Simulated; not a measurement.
Computed with an electronic-structure code (plane waves, PAW, 420 eV cutoff): PBE, scalar-relativistic, collinear spin, 8×8×8 k-mesh, Gaussian smearing of 0.05 eV; PAW files: the program's generated set soft_2.

A compound XSi has these computed properties.

```yaml
Space_group: Cmcm (No. 63)
Conventional_cell: a = 4.544 Å, b = 11.032 Å, c = 3.947 Å, α = 90.00°, β = 90.00°, γ = 90.00°
Volume: 24.73 Å³/atom
Band_gap: zero (metallic)
Density_of_states_at_the_Fermi_level: about 0.9 states/(eV·atom)
Magnetic_state: ferromagnetic
Site_spin_moments: X 6.75 μB
Spin_moment_of_the_cell: 14.22 μB
Bader_charges: X 1.11; Si -1.11 e
f_electrons_orthogonalised_atomic_orbitals: X 6.77
Formation_energy_from_the_elements_0_K_uncorrected: -0.65 eV/atom
Bulk_modulus_Birch–Murnaghan: 53 GPa
Pressure_derivative_B0′: 4.6
```

Sites: X on 4c, Si on 4c.

Question: Which element is X?
A. Eu
B. Pm
C. Tb
D. Gd

Answer: A. X is Eu, so the compound is EuSi.

This is a trial structure made by placing the elements on a prototype's sites, so it needn't be the stable form.

Without a U the 4f levels of Eu lie too near the Fermi level, so their share of the states there, and what hangs on it, is overstated. No spin–orbit coupling, a notable omission for heavy elements. The run wasn't fully tested for a lower electronic state. Site moments are of spin, integrated over atomic spheres.

Time and hardware: 8 of the runs behind this (inputs of 4 atoms) took 1.9 to 2.2 min of wall time each (median 2 min), on 2 threads of Arm Neoverse V1. Launch command: `dft run input.yaml --threads 2 --pin off --max-ram 2662MiB --backend cpu --events-out ev --progress --plain --runs-dir out`. The hosts were shared with other jobs. The program was a development build.
